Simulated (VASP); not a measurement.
Wanted: the native input for a VASP 6.6.1 run.

```yaml
Task: single point
Functional: PBEsol
Potentials_or_basis: VASP PAW PBE potentials, release 64 (Si, Ni)
Cutoff: 520 eV
k_mesh: 8 × 8 × 1
Occupations: gaussian, width 0.05 eV
Spin: no spin polarisation
Dipole_correction: no
Further_INCAR_settings: LREAL = Auto; ALGO = Fast; EDIFF = 1e-06; NBANDS = 93
```

The structure of Si13Ni2 (an interface model) lies in POSCAR:

```
Si13Ni2
1.0
    3.8402969286      0.0000000000      0.0000000000
   -1.9201484643      3.3257946983      0.0000000000
    0.0000000000      0.0000000000     39.8686118237
Si Ni
26 4
Direct
    0.3333333333      0.6666666667      0.0000000000
    0.6666666667      0.3333333333      0.0196620171
    0.6666666667      0.3333333333      0.0786480685
    0.0000000000      0.0000000000      0.0983100856
    0.0000000000      0.0000000000      0.1572961369
    0.3333333333      0.6666666667      0.1769581540
    0.3333333333      0.6666666667      0.2359442054
    0.6666666667      0.3333333333      0.2556062225
    0.6666666667      0.3333333333      0.3145922738
    0.0000000000      0.0000000000      0.3342542909
    0.0000000000      0.0000000000      0.3932403423
    0.3333333333      0.6666666667      0.4129023594
    0.3333333333      0.6666666667      0.4718884107
    0.6666666667      0.3333333333      0.4915504279
    0.6666666667      0.3333333333      0.5505364792
    0.0000000000      0.0000000000      0.5701984963
    0.0000000000      0.0000000000      0.6291845476
    0.3333333333      0.6666666667      0.6488465648
    0.0000000000      0.0000000000      0.6883513262
    0.6666666667      0.3333333333      0.7272290280
    0.3333333333      0.6666666667      0.7661067297
    0.0000000000      0.0000000000      0.8049844315
    0.6666666667      0.3333333333      0.8438621333
    0.3333333333      0.6666666667      0.8827398350
    0.0000000000      0.0000000000      0.9216175368
    0.6666666667      0.3333333333      0.9604952385
    0.3333333333      0.6666666667      0.7077901771
    0.6666666667      0.3333333333      0.7855455806
    0.0000000000      0.0000000000      0.8633009841
    0.3333333333      0.6666666667      0.9410563877
```

The cell was built by a generator and needn't be a form met in nature.

These files were run (other wordings do the same):

INCAR

```
ALGO = Fast ; EDIFF = 1E-6
ENCUT = 520 ; GGA = PS
ISIF = 2 ; ISMEAR = 0
LASPH = True ; LCHARG = False
LREAL = Auto ; LWAVE = False
NBANDS = 93 ; NELM = 100
PREC = Accurate ; SIGMA = 0.05
```

KPOINTS

```
k-points
0
Gamma
  8 8 1
```

Potentials or basis: VASP PAW PBE potentials, release 64 (Si, Ni).

Run with:

```console
$ cat potpaw_PBE.64/Si/POTCAR potpaw_PBE.64/Ni/POTCAR > POTCAR
$ mpirun -np 1 vasp_std > vasp.out
```

It gave:

The pressure is 0.7 GPa. The largest force is 1.675 eV/Å. The band gap on the k mesh is none (metal or under the smearing width).

Caveat: the PAW data sets were made with another functional, which shifts forces and pressure a little.

It took 13 min on 1 thread of Intel(R) Xeon(R) 6975P-C (Granite Rapids), on a shared host, peak memory 0.74 GiB.
